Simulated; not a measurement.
Level of theory: DFT PBE, scalar-relativistic, plane waves, PAW. Several structures of Ta₂P₃Au were relaxed, and the powder pattern of one of them was computed from 10° to 70° in 2θ (λ = 1.5406 Å; lines under 1 % are left out).

Cu Kα1 powder pattern (kinematic, no thermal factors).
```json
{"2θ (°)": "13.20", "relative intensity": "2"}
{"2θ (°)": "25.00", "relative intensity": "43"}
{"2θ (°)": "28.37", "relative intensity": "60"}
{"2θ (°)": "36.80", "relative intensity": "100"}
{"2θ (°)": "40.34", "relative intensity": "15"}
{"2θ (°)": "44.03", "relative intensity": "63"}
{"2θ (°)": "48.04", "relative intensity": "17"}
{"2θ (°)": "51.29", "relative intensity": "7"}
{"2θ (°)": "53.21", "relative intensity": "11"}
{"2θ (°)": "54.73", "relative intensity": "3"}
{"2θ (°)": "58.69", "relative intensity": "26"}
{"2θ (°)": "61.07", "relative intensity": "3"}
{"2θ (°)": "61.23", "relative intensity": "26"}
{"2θ (°)": "67.19", "relative intensity": "6"}
{"2θ (°)": "69.86", "relative intensity": "6"}
```

Question: Which structure gives it?
A.

Space group P6_3/mmc (No. 194). a = 3.503 Å, b = 3.503 Å, c = 19.714 Å, α = 90.00°, β = 90.00°, γ = 120.00°
```
atom  site  symmetry       x       y       z
  Ta    4f       3m. 0.3333  0.6667  0.4287
   P    4f       3m. 0.6667  0.3333  0.3463
   P    2a      -3m. 0.0000  0.0000  0.5000
  Au    2b      -6m2  0.0000  0.0000  0.7500
```

B.

Space group P4mm (No. 99). a = 3.537 Å, b = 3.537 Å, c = 7.710 Å, α = 90.00°, β = 90.00°, γ = 90.00°
```tsv
atom	site	symmetry	x	y	z
Ta	1b	4mm	0.5000	0.5000	0.2409
Ta	1a	4mm	0.0000	0.0000	0.7617
P	2c	2mm.	0.5000	0.0000	0.9988
P	1a	4mm	0.0000	0.0000	0.3892
Au	1b	4mm	0.5000	0.5000	0.6106
```

C.

Space group P-4m2 (No. 115). a = 3.491 Å, b = 3.491 Å, c = 7.920 Å, α = 90.00°, β = 90.00°, γ = 90.00°
```tsv
atom	site	symmetry	x	y	z
Ta	2g	2mm.	0.0000	0.5000	0.7202
P	1b	-4m2	0.5000	0.5000	0.0000
P	2g	2mm.	0.0000	0.5000	0.3944
Au	1a	-4m2	0.0000	0.0000	0.0000
```

D.

Space group P-6m2 (No. 187). a = 4.110 Å, b = 4.110 Å, c = 6.703 Å, α = 90.00°, β = 90.00°, γ = 120.00°
```json
{"atom": "Ta", "site": "2i", "symmetry": "3m.", "x": "0.6667", "y": "0.3333", "z": "0.3038"}
{"atom": "P", "site": "1b", "symmetry": "-6m2", "x": "0.0000", "y": "0.0000", "z": "0.5000"}
{"atom": "P", "site": "1c", "symmetry": "-6m2", "x": "0.3333", "y": "0.6667", "z": "0.0000"}
{"atom": "P", "site": "1d", "symmetry": "-6m2", "x": "0.3333", "y": "0.6667", "z": "0.5000"}
{"atom": "Au", "site": "1a", "symmetry": "-6m2", "x": "0.0000", "y": "0.0000", "z": "0.0000"}
```

Answer: D. Its strongest line, at 2θ = 36.80°, has d = λ/(2 sin θ) = 2.440 Å and is the (1 0 2) reflection of the conventional P-6m2 cell with a = 4.110 Å, c = 6.703 Å. The others have their strongest lines at 32.5° (A); 43.5° (B); 27.9° (C).

The cells needn't be stable.
